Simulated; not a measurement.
**ScAlCO: a short molecular-dynamics run**

A trajectory of ScAlCO, a slab with 16 atoms that was not relaxed first: 30 steps of 1 fs under a Langevin thermostat at 300 K.

All numbers below are computed with an electronic-structure code (DFT PBE, plane waves, PAW, scalar-relativistic, no spin polarisation).

### Step 1. The system as given

The cell holds 16 atoms (C4Al4O4Sc4): a = 3.236 Å, b = 10.069 Å, c = 15.387 Å, α = 90.00°, β = 90.00°, γ = 99.74°.

Coordinates:

```
CELL_PARAMETERS angstrom
3.23567 0.00000 0.00000
-1.70307 9.92357 0.00000
0.00000 0.00000 15.38653
ATOMIC_POSITIONS crystal
Sc 0.22019 0.98708 0.07795
Sc 0.72539 0.96721 0.26217
Sc 0.98513 0.48106 0.17545
Sc 0.46358 0.45173 0.35354
Al 0.81090 0.21359 0.03417
Al 0.32360 0.19119 0.21503
Al 0.59217 0.76706 0.12735
Al 0.09602 0.74181 0.31480
O 0.54008 0.58897 0.11741
O 0.01288 0.56208 0.29995
O 0.91880 0.39852 0.04068
O 0.41760 0.37183 0.22663
C 0.64258 0.85900 0.00831
C 0.13972 0.83279 0.19553
C 0.76945 0.13210 0.15046
C 0.28804 0.10236 0.33393
```

### Step 2. The run

Input file input.yaml:

```yaml
crystal:
  lattice:
    - [3.235671, 0.0, 0.0]
    - [-1.703067, 9.923575, 0.0]
    - [0.0, 0.0, 15.386526]
  atoms:
    - { symbol: Sc, position: [0.220191, 0.987079, 0.077946] }
    - { symbol: Sc, position: [0.72539, 0.967214, 0.262173] }
    - { symbol: Sc, position: [0.985126, 0.481064, 0.17545] }
    - { symbol: Sc, position: [0.463582, 0.451726, 0.35354] }
    - { symbol: Al, position: [0.810901, 0.213593, 0.034174] }
    - { symbol: Al, position: [0.323595, 0.191188, 0.21503] }
    - { symbol: Al, position: [0.592173, 0.767059, 0.127351] }
    - { symbol: Al, position: [0.09602, 0.741807, 0.314803] }
    - { symbol: O, position: [0.540083, 0.588971, 0.117408] }
    - { symbol: O, position: [0.012883, 0.562084, 0.299949] }
    - { symbol: O, position: [0.918798, 0.398521, 0.040681] }
    - { symbol: O, position: [0.417604, 0.371827, 0.22663] }
    - { symbol: C, position: [0.642576, 0.859, 0.008308] }
    - { symbol: C, position: [0.139721, 0.832787, 0.195525] }
    - { symbol: C, position: [0.769445, 0.132099, 0.150456] }
    - { symbol: C, position: [0.288041, 0.102355, 0.333927] }
kpoints:
  mp_grid: { grid: [5, 2, 1] }
magnetization:
  spin_polarized: false
scf:
  occupations: { method: fermi_dirac, width: 0.05 }
hamiltonian:
  pseudopotentials: { kind: paw }
  xc: pbe
basis:
  ecutwfc: 420
md:
  timestep: 1.0
  n_steps: 30
  ensemble: nvt_langevin
  temperature: 300.0
  initial_velocities: maxwell_boltzmann
  seed: 774161
```

Run with:

```bash
> dft run input.yaml --threads 2 --pin off --max-ram 2560MiB --backend cpu --events-out ev --progress --plain --runs-dir out
```

What it wrote, shortened:

```text
Warning: md: disabling space-group detection — thermal motion breaks the input geometry's symmetry, so no spatial operation reduces the k-mesh or symmetrises the density; time reversal is kept, so that k and −k are solved as one point where they differ and the mesh holds both, and exact [...]
Warning: RAYON_NUM_THREADS=2 ignored (pool sized by the plan → 2); use --threads N
[...]
Pseudopotentials: kind: paw
Pseudopotential: Sc, paw, valence charge 11, recommended cutoff 420 eV (normal), Sc.paw
Pseudopotential: Al, paw, valence charge 3, recommended cutoff 420 eV (normal), Al.paw
Pseudopotential: O, paw, valence charge 6, recommended cutoff 420 eV (normal), O.paw
Pseudopotential: C, paw, valence charge 4, recommended cutoff 420 eV (normal), C.paw
Functional definition: PBE
[...]
Crystal: 16 atoms, lattice volume = 494.052 Å³
Basis set: ecut = 420 eV, 9691 PW (Γ), exchange–correlation on 48×144×216 points (8 copies of the dense FFT grid, shifted against one another)
Bands: 64, of which v1, the nominal top of the filled ones, is band 48 counted from 1 (47 counted from 0)
Symmetry: 1 space group operations
k-points: 6 of 10 (time reversal used)
[...]
SCF iter   1: F=—  HF=-13966.899362 eV  |F-HF|=—  |Δ(HF+E_count)|=         —  Δρ=1.28e-2  dr2=7.96e0  ethr=1.77e-3  ⟨swp⟩=8.5  Hψ=1824  notcnv=0  defer=2
[...]
md step     0: t =     0.00 fs  T =   281.2 K  F+E_penalty+E_count = -13966.51729295 eV  E_kin = 0.581670 eV  (16 SCF iters)
[...]
SCF iter   4: F=—  HF=-13966.517672 eV  |F-HF|=—  |Δ(HF+E_count)|=   9.66e-5  Δρ=8.74e-5  dr2=7.63e-5  ethr=1.77e-6  ⟨swp⟩=2.5  Hψ=543  notcnv=0
```

### Step 3. The output, continued

Output, continued, shortened:

```text
SCF iter   5: F=—  HF=-13966.517926 eV  |F-HF|=—  |Δ(HF+E_count)|=   2.53e-4  Δρ=3.53e-5  dr2=1.53e-5  ethr=7.94e-8  ⟨swp⟩=2.0  Hψ=544  notcnv=0
[...]
md step     1: t =     1.00 fs  T =   293.1 K  F+E_penalty+E_count = -13966.51818356 eV  E_kin = 0.606093 eV  (10 SCF iters)
[...]
md step     8: t =     8.00 fs  T =   643.0 K  F+E_penalty+E_count = -13967.19486129 eV  E_kin = 1.329819 eV  (7 SCF iters)
[...]
md step    15: t =    15.00 fs  T =   765.5 K  F+E_penalty+E_count = -13967.58450264 eV  E_kin = 1.583106 eV  (7 SCF iters)
[...]
md step    22: t =    22.00 fs  T =  1074.8 K  F+E_penalty+E_count = -13968.34780997 eV  E_kin = 2.222962 eV  (8 SCF iters)
[...]
md step    29: t =    29.00 fs  T =   815.4 K  F+E_penalty+E_count = -13967.93669575 eV  E_kin = 1.686277 eV  (6 SCF iters)
[...]
md step    30: t =    30.00 fs  T =   740.5 K  F+E_penalty+E_count = -13967.80725515 eV  E_kin = 1.531555 eV  (10 SCF iters)
SCF converged after 10 iterations
Free energy (F): -13967.807255 eV
[...]
E sigma→0 (E₀):  -13967.778389 eV
Entropy (-TS):   -0.057732 eV (-3.608 meV/atom)
Fermi energy:    1.053103 eV
[...]
--- Forces (eV/Å), atoms counted from 1 ---
  atom   1  Sc     0.47054580     0.63070102     0.03983775
  atom   2  Sc     1.16047553    -0.26772992     0.02803928
  atom   3  Sc     1.52560704     0.70433980     4.49119675
  atom   4  Sc     0.61797905     0.43569097    -0.01281178
  atom   5  Al    -0.06014453     2.54649507    -1.16269057
  atom   6  Al    -0.01658965    -0.01421662    -0.78093998
  atom   7  Al    -0.66512526     0.90170926    -0.12644427
  atom   8  Al    -0.38301227    -0.72158619    -0.28702626
[...]
--- MD trajectory: 30 steps, t = 0.0 → 30.0 fs ---
  final state: T = 740.5 K   F+E_penalty+E_count = -13967.80725515 eV   E_kin = 1.531555 eV
```

Run time: 3.7 min. Hardware: 2 threads of Arm Neoverse V2, shared host; peak memory 0.82 GiB.

### Step 4. The trajectory

One step in 2; energies are changes from step 0; msd is the mean square displacement from the start, the centre of mass held:

```tsv
time (fs)	T (K)	potential energy change (meV/atom)	msd C (Å²)	msd Sc (Å²)	msd O (Å²)	msd Al (Å²)
0.0	281	0.0	0.000	0.000	0.000	0.000
2.0	321	-2.0	0.000	0.000	0.000	0.000
4.0	418	-11.0	0.001	0.000	0.001	0.001
6.0	534	-25.6	0.002	0.000	0.002	0.002
8.0	643	-42.3	0.004	0.001	0.004	0.003
10.0	757	-57.2	0.006	0.002	0.007	0.006
12.0	769	-65.7	0.010	0.003	0.010	0.009
14.0	794	-67.0	0.014	0.005	0.013	0.012
16.0	783	-67.8	0.019	0.008	0.016	0.015
18.0	858	-76.9	0.025	0.011	0.018	0.018
20.0	986	-96.2	0.032	0.015	0.019	0.020
22.0	1075	-114.4	0.038	0.021	0.021	0.021
24.0	1112	-120.8	0.044	0.027	0.024	0.021
26.0	1092	-114.0	0.049	0.033	0.028	0.022
28.0	906	-97.7	0.053	0.041	0.034	0.022
30.0	741	-80.6	0.056	0.047	0.039	0.023
```

time (fs), T (K) and a bar:
```
      0.0        281 
      1.0        293 
      3.0        343 ##
      4.0        418 #####
      5.0        463 #######
      7.0        547 ##########
      8.0        643 #############
      9.0        708 ################
     10.0        757 #################
     12.0        769 ##################
     13.0        800 ###################
     14.0        794 ###################
     16.0        783 ##################
     17.0        809 ###################
     18.0        858 #####################
     20.0        986 ##########################
     21.0       1082 #############################
     22.0       1075 #############################
     23.0       1088 ##############################
     25.0       1100 ##############################
     26.0       1092 ##############################
     27.0       1031 ###########################
     29.0        815 ####################
     30.0        741 #################
```

### Step 5. Frames from the trajectory

Extended XYZ, with forces in eV/Å:

```xyz
16
Lattice="3.236 0.000 0.000 -1.703 9.924 0.000 0.000 0.000 15.387" Properties=species:S:1:pos:R:3:forces:R:3 pbc="T T T" time_fs=5.0 T=463 dE=-0.2855
Sc   -0.978    9.793    1.202   -0.366   -1.205   -0.666
Sc    0.683    9.606    4.030   -0.125    0.620    1.029
Sc    2.363    4.765    2.685   -0.407    1.054   -5.710
Sc    0.726    4.479    5.434   -0.085   -0.489   -1.326
Al    2.266    2.148    0.548    0.174    3.158    0.286
Al    0.754    1.897    3.312   -1.074    0.523    0.017
Al    0.624    7.600    1.984    0.523   -1.618   -0.543
Al   -0.928    7.386    4.848   -0.027    0.340   -0.241
O     0.766    5.853    1.786   -0.393   -0.026    2.122
O    -0.905    5.604    4.597   -0.029   -1.131    1.725
O     2.292    3.914    0.631    0.092   -2.313    0.925
O     0.668    3.689    3.498    0.598   -0.107    1.626
C     0.586    8.537    0.123    0.146    1.423    1.262
C    -0.945    8.247    3.025   -0.369    0.940    0.238
C     2.264    1.268    2.308    1.384   -1.003   -0.301
C     0.778    1.015    5.109   -0.042   -0.166   -0.443
16
Lattice="3.236 0.000 0.000 -1.703 9.924 0.000 0.000 0.000 15.387" Properties=species:S:1:pos:R:3:forces:R:3 pbc="T T T" time_fs=10.0 T=757 dE=-0.9149
Sc   -0.989    9.781    1.207   -0.296   -1.026   -0.692
Sc    0.666    9.617    4.038    0.189    0.416    0.977
Sc    2.358    4.760    2.642   -0.409    1.077   -4.940
Sc    0.719    4.472    5.421   -0.063   -0.297   -1.171
Al    2.275    2.207    0.577    0.099   -0.391    0.254
Al    0.773    1.903    3.316   -0.945    0.188   -0.307
Al    0.647    7.575    2.010    0.329   -0.637   -0.599
Al   -0.906    7.409    4.851   -0.093   -0.004   -0.106
O     0.782    5.858    1.795   -0.469   -0.673    1.877
O    -0.890    5.612    4.600   -0.143   -1.103    1.496
O     2.290    3.841    0.651    0.121    1.038    1.162
O     0.627    3.684    3.533    0.870   -0.052    1.072
C     0.556    8.575    0.144    0.276    1.035    1.299
C    -0.932    8.245    3.043   -0.403    0.848   -0.034
C     2.288    1.218    2.290    1.025   -0.266   -0.160
C     0.793    1.003    5.070   -0.089   -0.153   -0.127
16
Lattice="3.236 0.000 0.000 -1.703 9.924 0.000 0.000 0.000 15.387" Properties=species:S:1:pos:R:3:forces:R:3 pbc="T T T" time_fs=15.0 T=765 dE=-1.0672
Sc   -1.002    9.763    1.208   -0.157   -0.693   -0.630
Sc    0.653    9.628    4.057    0.485    0.200    0.791
Sc    2.350    4.762    2.577   -0.119    0.757   -3.605
Sc    0.711    4.464    5.406    0.015   -0.015   -0.898
Al    2.285    2.270    0.606    0.066   -6.682    0.005
Al    0.786    1.910    3.319   -0.639   -0.233   -0.611
Al    0.672    7.545    2.031    0.031    0.731   -0.467
Al   -0.885    7.428    4.855   -0.158   -0.327   -0.063
O     0.793    5.854    1.831   -0.566   -1.269    1.377
O    -0.878    5.604    4.620   -0.251   -0.901    1.258
O     2.292    3.785    0.684    0.119    6.987    1.508
O     0.609    3.681    3.587    0.798   -0.044    0.100
C     0.536    8.618    0.186    0.420    0.452    1.100
C    -0.928    8.267    3.051   -0.283    0.376   -0.140
C     2.330    1.159    2.261    0.419    0.736    0.084
C     0.810    0.992    5.036   -0.179   -0.074    0.191
16
Lattice="3.236 0.000 0.000 -1.703 9.924 0.000 0.000 0.000 15.387" Properties=species:S:1:pos:R:3:forces:R:3 pbc="T T T" time_fs=20.0 T=986 dE=-1.5393
Sc   -1.018    9.744    1.204    0.025   -0.234   -0.373
Sc    0.642    9.636    4.078    0.786   -0.038    0.503
Sc    2.338    4.768    2.496    0.395    0.191   -1.898
Sc    0.704    4.460    5.391    0.170    0.340   -0.667
Al    2.298    2.281    0.633    0.100   -6.023   -0.255
Al    0.792    1.906    3.319   -0.405   -0.244   -0.790
Al    0.699    7.519    2.042   -0.280    1.892   -0.238
Al   -0.858    7.441    4.865   -0.249   -0.582   -0.106
O     0.801    5.841    1.883   -0.842   -1.182    0.747
O    -0.862    5.581    4.657   -0.407   -0.577    1.231
O     2.293    3.814    0.731    0.055    5.894    1.158
O     0.609    3.677    3.643    0.618   -0.282   -0.883
C     0.520    8.670    0.238    0.590   -0.311    0.651
C    -0.932    8.298    3.054   -0.083   -0.219   -0.095
C     2.376    1.119    2.234   -0.149    1.342    0.473
C     0.830    0.975    5.006   -0.326    0.032    0.541
16
Lattice="3.236 0.000 0.000 -1.703 9.924 0.000 0.000 0.000 15.387" Properties=species:S:1:pos:R:3:forces:R:3 pbc="T T T" time_fs=25.0 T=1100 dE=-1.9031
Sc   -1.033    9.724    1.200    0.219    0.202   -0.172
Sc    0.637    9.646    4.097    1.025   -0.186    0.202
Sc    2.324    4.775    2.408    1.153    0.083    0.787
Sc    0.701    4.458    5.370    0.408    0.610   -0.412
Al    2.312    2.240    0.659    0.036   -0.064   -0.530
Al    0.788    1.897    3.317   -0.231   -0.062   -0.856
Al    0.727    7.515    2.058   -0.487    1.678   -0.144
Al   -0.834    7.445    4.870   -0.326   -0.730   -0.196
O     0.807    5.815    1.942   -1.453    0.406    0.224
O    -0.845    5.545    4.706   -0.636   -0.137    1.371
O     2.301    3.925    0.781    0.044   -0.991   -1.051
O     0.622    3.672    3.688    0.477   -0.735   -1.602
C     0.515    8.710    0.305    0.707   -0.912    0.124
C    -0.930    8.328    3.044    0.069   -0.627    0.248
C     2.412    1.114    2.212   -0.534    1.312    1.257
C     0.845    0.958    4.988   -0.470    0.153    0.751
16
Lattice="3.236 0.000 0.000 -1.703 9.924 0.000 0.000 0.000 15.387" Properties=species:S:1:pos:R:3:forces:R:3 pbc="T T T" time_fs=30.0 T=741 dE=-1.2900
Sc   -1.049    9.707    1.198    0.471    0.631    0.040
Sc    0.637    9.657    4.114    1.160   -0.268    0.028
Sc    2.315    4.781    2.329    1.526    0.704    4.491
Sc    0.702    4.461    5.344    0.618    0.436   -0.013
Al    2.320    2.195    0.680   -0.060    2.546   -1.163
Al    0.776    1.892    3.311   -0.017   -0.014   -0.781
Al    0.751    7.526    2.082   -0.665    0.902   -0.126
Al   -0.814    7.441    4.875   -0.383   -0.722   -0.287
O     0.785    5.791    2.007   -1.673    2.176   -0.087
O    -0.844    5.508    4.773   -0.788    0.414    1.224
O     2.308    4.028    0.800    0.030   -4.918   -4.488
O     0.643    3.656    3.706    0.333   -0.858   -1.893
C     0.526    8.730    0.372    0.631   -1.317   -0.370
C    -0.920    8.349    3.032    0.138   -0.801    0.679
C     2.435    1.142    2.211   -0.766    0.833    1.978
C     0.850    0.944    4.982   -0.554    0.256    0.768
```

### Step 6. Results

| quantity | value |
| --- | --- |
| length | 30 steps of 1 fs |
| temperature, first and last step | 281 and 741 K |
| temperature, second half | mean 946 K, from 741 to 1112 K |
| potential energy, second half | -96 meV/atom from the start |
| mean square displacement, second half | C 0.038, Sc 0.024, O 0.024, Al 0.020 Å² |
| bonds among non-metal atoms formed or broken | 0 |

In words: Against a set 300 K the second half averages 946 K with a spread of 134 K (in equilibrium 16 atoms would scatter by about 61 K, over a far longer run); the potential energy of that half lies 96 meV/atom under the start, and the run is not yet in equilibrium. No atom gets farther than 0.38 Å from its start, with the drift of the whole removed, against a typical spacing of 1.9 Å. A run of 30 fs with 16 atoms shows the motion but fixes no equilibrium value.
